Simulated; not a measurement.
Trial structure of YAl3N4, not yet relaxed:

```xyz
8
Lattice="3.4059 0.0000 0.0000 0.0000 3.4059 0.0000 0.0000 0.0000 9.6334" Properties=species:S:1:pos:R:3 pbc="T T T"
Y     1.7030    1.7030    0.0000
Al    0.0000    0.0000    7.2250
Al    0.0000    0.0000    2.4083
Al    1.7030    1.7030    4.8167
N     1.7030    0.0000    8.4292
N     0.0000    1.7030    1.2042
N     1.7030    0.0000    3.6125
N     0.0000    1.7030    6.0209
```

These are results of DFT PBE, scalar-relativistic, plane waves, PAW, not measurements. Cutoff 420 eV; k points 6×6×2 on the computed 8-atom cell (Γ-centred); Gaussian smearing, width 0.10 eV; no spin polarisation.

Energies over the elements count from the elements' standard structures at the same level (N₂ as a molecule), with no fitted energy shifts.

Problem. How far from equilibrium is it?

Solution. The pressure is -9.2 GPa (the mean over three directions, positive in compression), the largest force is 4.61 eV/Å, and the energy is −0.94 eV/atom against the elements. The shortest distance is 2.09 Å.

Problem. Is it a good guess?

Solution. A rough one: relaxing gains about 0.29 eV/atom in 10 ionic steps and ends at −1.222 eV/atom on the finer mesh. The symmetry stays P-4m2 (No. 115). The volume per atom shrinks by 11.7 %, from 14.0 to 12.3 Å³. The shortest distance goes from 2.09 Å (Al–N and Y–N) to 1.93 Å (Al–N). Conventional cell: a = 3.268 Å, c = 9.241 Å. Y has 4 N at 2.21 Å; Al on a site of symmetry 2mm is surrounded by 4 N at 1.94 Å; N on its first site has 2 Al at 1.94 Å and 2 Y at 2.21 Å; 2 more sites not described.

The last run used an 8×8×4 mesh (in the run's order of axes) for its 8-atom cell and Gaussian smearing of 0.02 eV. The relaxation can't lower the symmetry of the start, and the grade says only how near the guess is to its own end. Symmetry constrained the relaxation, so the result can be a saddle point.

Wall time of the runs with 8 atoms in the input, where recorded: PBE single point, 2.2 s; PBE cell relaxation (2 runs), 15 to 19 s each. They ran on one thread of AMD EPYC 9R45 (Zen 5). Launch command: `dft run input.yaml --threads 1 --pin off --max-ram 2560MiB --backend cpu --events-out ev --progress --plain --runs-dir out`. This isn't a like-for-like benchmark. The hosts were shared, and the program was a development build.
